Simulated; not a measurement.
## A trial form of ScAsSe4

All numbers below come from DFT PBE, scalar-relativistic, plane waves, PAW. Cutoff 420 eV, Gaussian smearing, Γ-centred meshes. Cell and atoms relax first on a coarse mesh, the cell is then made exact in the group found at 0.06 to 0.08 Å, and last on a converged mesh; the steps can't lower the symmetry of their start. No spin polarisation.

This trial cell of ScAsSe4 was written down by chemical analogy (I4_1/a, No. 88). Its size is a guess.

```
Sc As Se
1.0
    -3.24500    3.24500    7.04000
     3.24500   -3.24500    7.04000
     3.24500    3.24500   -7.04000
Sc As Se
2 2 8
Direct
  0.50000 0.50000 0.00000
  0.25000 0.75000 0.50000
  0.75000 0.25000 0.50000
  0.00000 0.00000 0.00000
  0.59600 0.48600 0.41000
  0.07600 0.18600 0.59000
  0.81400 0.40400 0.89000
  0.51400 0.92400 0.11000
  0.15400 0.76400 0.09000
  0.93600 0.84600 0.61000
  0.67400 0.06400 0.91000
  0.23600 0.32600 0.39000
```

Energies over the elements count from the elements' standard structures at the same level, with no fitted energy shifts.

Task: Which structure results?

Result: The symmetry stays I4_1/a (No. 88). The volume per atom shrinks by 4.1 %, from 24.7 to 23.7 Å³. The shortest distance goes from 2.20 Å (As–Se) to 2.52 Å (As–Se). Conventional cell: a = 6.276 Å, c = 14.441 Å. Sc is surrounded by 8 Se at 2.75–2.90 Å; As has 4 Se at 2.52 Å; around Se lie 1 As at 2.52 Å and 2 Sc at 2.75–2.90 Å.

```cif
data_structure
_symmetry_space_group_name_H-M 'P 1'
_symmetry_Int_Tables_number 1
_cell_length_a 8.4751
_cell_length_b 8.4751
_cell_length_c 8.4751
_cell_angle_alpha 136.537
_cell_angle_beta 136.537
_cell_angle_gamma 63.150
_cell_volume 284.39
loop_
_atom_site_label
_atom_site_type_symbol
_atom_site_fract_x
_atom_site_fract_y
_atom_site_fract_z
_atom_site_occupancy
Sc1 Sc 0.50000 0.50000 0.00000 1
Sc2 Sc 0.25000 0.75000 0.50000 1
As1 As 0.75000 0.25000 0.50000 1
As2 As 0.00000 0.00000 0.00000 1
Se1 Se 0.56789 0.53725 0.41529 1
Se2 Se 0.12197 0.15260 0.58471 1
Se3 Se 0.84740 0.43211 0.96936 1
Se4 Se 0.46275 0.87803 0.03064 1
Se5 Se 0.18211 0.71275 0.08471 1
Se6 Se 0.90260 0.81789 0.53064 1
Se7 Se 0.62803 0.09740 0.91529 1
Se8 Se 0.28725 0.37197 0.46936 1
```

Task: How does it come out in energy, and is it a metal?

Result: The energy over the elements is −0.55 eV/atom and the gap on the 8×8×8 mesh of the 12-atom cell is 0 eV (a metal).

The last run used Gaussian smearing of 0.10 eV. The reference forms of As and Se are held partly by dispersion forces, which this level lacks. Symmetry constrained the relaxation, so the result can be a saddle point. Another cell of the same search, in P1, lies 176 meV/atom lower, so this cell isn't the stable form at this level.

Wall time of the runs, where recorded: PBE single point (12 atoms), 60 s; PBE cell relaxation (3 runs, 6 to 12 atoms), 57 s to 6.9 min each. They ran on one thread of Intel Xeon 6975P-C (Granite Rapids). Launch command: `dft run input.yaml --threads 1 --pin off --max-ram 2560MiB --backend cpu --events-out ev --progress --plain --runs-dir out`. This isn't a like-for-like benchmark. The hosts were shared, so the times are rough. The program was a development build.
